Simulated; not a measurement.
**Two self-consistent states of VO, rocksalt type**

An SCF can end in more than one state. Here VO, rocksalt type, a known structure type filled with other elements, at an estimated volume, is run from each state found earlier: which lies lowest, and what else changes?

All numbers below are computed with an electronic-structure code (DFT, r2SCAN, plane waves, PAW).

## Step 1: The cell

It takes space group Fm-3m (No. 225, cubic). The conventional cell has a = 4.320 Å, b = 4.320 Å, c = 4.320 Å, α = 90.00°, β = 90.00°, γ = 90.00°. V (site symmetry m-3m) has 6 O at 2.16 Å as nearest neighbours. O (site symmetry m-3m) has 6 V at 2.16 Å as nearest neighbours.

Structure file:

```cif
data_structure
_symmetry_space_group_name_H-M 'P 1'
_symmetry_Int_Tables_number 1
_cell_length_a 5.2913
_cell_length_b 5.2913
_cell_length_c 5.2913
_cell_angle_alpha 33.557
_cell_angle_beta 33.557
_cell_angle_gamma 33.557
_cell_volume 40.32
loop_
_atom_site_label
_atom_site_type_symbol
_atom_site_fract_x
_atom_site_fract_y
_atom_site_fract_z
_atom_site_occupancy
V1 V 0.00000 0.00000 0.00000 1
V2 V 0.50000 0.50000 0.50000 1
O1 O 0.25000 0.25000 0.25000 1
O2 O 0.75000 0.75000 0.75000 1
```

The states: A, V1 down, V2 up (collinear spin); B, V1 up, V2 up (collinear spin). Each run reads its own saved solution as saved_state.

## Step 2: State A: the run

input.yaml reads:

```yaml
crystal:
  lattice:
    - [4.32030504, 2.16015252, 2.16015252]
    - [2.16015252, 4.32030504, 2.16015252]
    - [2.16015252, 2.16015252, 4.32030504]
  atoms:
    - { symbol: V, position: [0.0, 0.0, 0.0], spin: 3.0 }
    - { symbol: V, position: [0.5, 0.5, 0.5], spin: 3.0 }
    - { symbol: O, position: [0.25, 0.25, 0.25] }
    - { symbol: O, position: [0.75, 0.75, 0.75] }
  symmetry: { detect: false, time_reversal: true }
kpoints:
  mp_grid: { grid: [7, 7, 7], shift: [0, 0, 0] }
  band_path:
    path:
      - [0.0, 0.0, 0.0]
      - [0.5, 1.0, 0.5]
      - [0.875, 1.25, 0.875]
      - [1.125, 1.125, 0.75]
      - [0.0, 0.0, 0.0]
      - [1.0, 1.0, 1.0]
      - [1.0, 1.25, 0.75]
      - [0.5, 1.0, 0.5]
    npoints: 8
magnetization:
  spin_polarized: true
scf:
  occupations: { method: fermi_dirac }
  lower_state_search: "off"
  max_iter: 200
hamiltonian:
  pseudopotentials: { kind: paw }
  xc: r2scan
basis:
  ecutwfc: 500
  fft_grid_basis: typed
output:
  forces: true
  stress: true
  eigenvalues: true
  bader: true
  populations: true
  elf: true
  write_potential: true
  volumetric_format: npy
  dos:
    e_range: [-12, 8]
    de: 0.05
    projected: { site_lists: { O: [O], V: [V] } }
checkpoint:
  read: saved_state
```

## Step 4: State B: the run

Changes to input.yaml since step 2:

```diff
@@ -10,16 +10,4 @@
     - { symbol: O, position: [0.75, 0.75, 0.75] }
-  symmetry: { detect: false, time_reversal: true }
 kpoints:
   mp_grid: { grid: [7, 7, 7], shift: [0, 0, 0] }
-  band_path:
-    path:
-      - [0.0, 0.0, 0.0]
-      - [0.5, 1.0, 0.5]
-      - [0.875, 1.25, 0.875]
-      - [1.125, 1.125, 0.75]
-      - [0.0, 0.0, 0.0]
-      - [1.0, 1.0, 1.0]
-      - [1.0, 1.25, 0.75]
-      - [0.5, 1.0, 0.5]
-    npoints: 8
 magnetization:
```

(Steps that only read results are left out.)

**Question.** What will these runs give? Wanted: for each run, free energy; largest site moment; size of the net moment; gap; pressure; largest force.

The runs gave:

```
state  free energy (meV/atom)  largest site moment (μB)  size of the net moment (μB/cell)  gap (eV)  pressure (GPa)  largest force (eV/Å)  SCF cycles
    A                     0.0                      2.18                              0.00      1.38            -0.9                  0.00           9
    B                   160.9                      2.19                              5.69     metal             4.1                  0.00          10
```

**Reading.** State A lies lowest, 160.9 meV per atom under state B. They differ in kind: A is gapped, B is a metal. At the same volume their pressures differ by 5.0 GPa. Every run converged, so convergence alone does not show that a state is the lowest.

Limits of this run: a 3d oxide or halide that comes out metallic without a U or exact exchange, which may be an insulator in nature; the k mesh is coarse for a cell without a gap.

Of two timed runs behind this (inputs of 4 atoms), the shorter took 26 s of wall time and the longer 81 s, on one thread (processor not recorded). The program was a development build.
